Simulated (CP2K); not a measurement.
Runs of CP2K 2026.2 on TiS. The structure is hexagonal, space group P-6m2 (No. 187). The conventional cell has a = 3.609 Å, b = 3.609 Å, c = 3.522 Å, α = 90.00°, β = 90.00°, γ = 120.00°. Around Ti (site symmetry -6m2) lie 6 S at 2.73 Å. S (site symmetry -6m2) is surrounded by 6 Ti at 2.73 Å. The cell comes from a database or a generator and needn't be the stable form of this composition.

```csv
level,cutoff of the non-local correlation (Ry),gap on the mesh (eV),pressure (GPa)
PBEsol,-,none,(b)
AM05,-,none,-24.5
optB88-vdW,300,none,-21.1
BEEF-vdW,300,none,(a)
TASK,-,none,-18.0
LDA,-,none,-26.7
```

Alike in all rows: task single point; potentials or basis POTENTIAL_UZH Ti GTH-PBE-q12, S GTH-PBE-q6; TZVP-MOLOPT-PBE-GTH basis; no spin polarisation; cell as given; k mesh 9 × 9 × 8; smearing fermi-dirac 0.05 eV.

Question: Estimate the missing entries.

Answer: (a) -19.8; (b) -24.7.

Caveats: the potentials were made for another functional, which shifts forces and pressure; the basis of atomic orbitals isn't converged, which shifts pressures, moduli and gaps.

A gap of «none» marks a metal or a gap under the smearing width.

Runs at the PBE level aren't shown here.

Wall-clock times with 2 atoms in the input: LDA single point, 43 s; AM05 single point, 44 s; PBEsol single point, 44 s; optB88-vdW single point, 45 s; BEEF-vdW single point, 50 s; TASK single point, 2 min. They ran on one thread of Arm Neoverse V1. The times give a sense of scale, and aren't a controlled comparison. The hosts were shared with other jobs, which can slow a run.
